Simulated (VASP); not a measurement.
Wanted: the native input for a VASP 6.6.1 run.

```yaml
Task: electrostatic potential
Functional: LDA
Potentials_or_basis: VASP PAW LDA potentials, release 64 (Ga_d, As)
Cutoff: 520 eV
k_mesh: 8 × 5 × 7
Occupations: gaussian, width 0.02 eV
Spin: no spin polarisation
Further_INCAR_settings: ALGO = Fast; EDIFF = 1e-06
```

The structure of GaAs lies in POSCAR:

```
GaAs                                    
1.0
    4.0396952780      0.0000000000      0.0000000000
    0.0000000000      5.7129918500      0.0000000000
    0.0000000000      0.0000000000      3.9321244201
  Ga              As            
     2     2
Direct
     0.0000000000000000    0.9982730216920109    0.0000000000000000
     0.5000000000000000    0.4982730216920110    0.5000000000000000
     0.0000000000000000    0.2517269783079891    0.5000000000000000
     0.5000000000000000    0.7517269783079891    0.0000000000000000
```

The cell was built by a generator and isn't the measured one.

These files were run (other wordings do the same):

INCAR

```
  PREC = Accurate
  ENCUT = 520
  EDIFF = 1E-6
  ISMEAR = 0
  SIGMA = 0.02
  LREAL = F
  LASPH = T
  NELM = 60
  ALGO = Fast
  ISIF = 2
  LWAVE = F
  LCHARG = T
  GGA = CA
  LVHAR = T
```

KPOINTS

```
Automatic mesh
0
Gamma
  8 5 7
```

Potentials or basis: VASP PAW LDA potentials, release 64 (Ga_d, As).

Launch:

```sh
$ cat potpaw_LDA.64/Ga_d/POTCAR potpaw_LDA.64/As/POTCAR > POTCAR
$ mpirun -np 1 vasp_std > vasp.out
```

It gave:

* Pressure: -1.9 GPa
* Band gap on the k mesh: 0.16 eV

Run time: 54 s on 1 thread of Intel(R) Xeon(R) 6975P-C (Granite Rapids), on a shared host, peak memory 0.23 GiB.
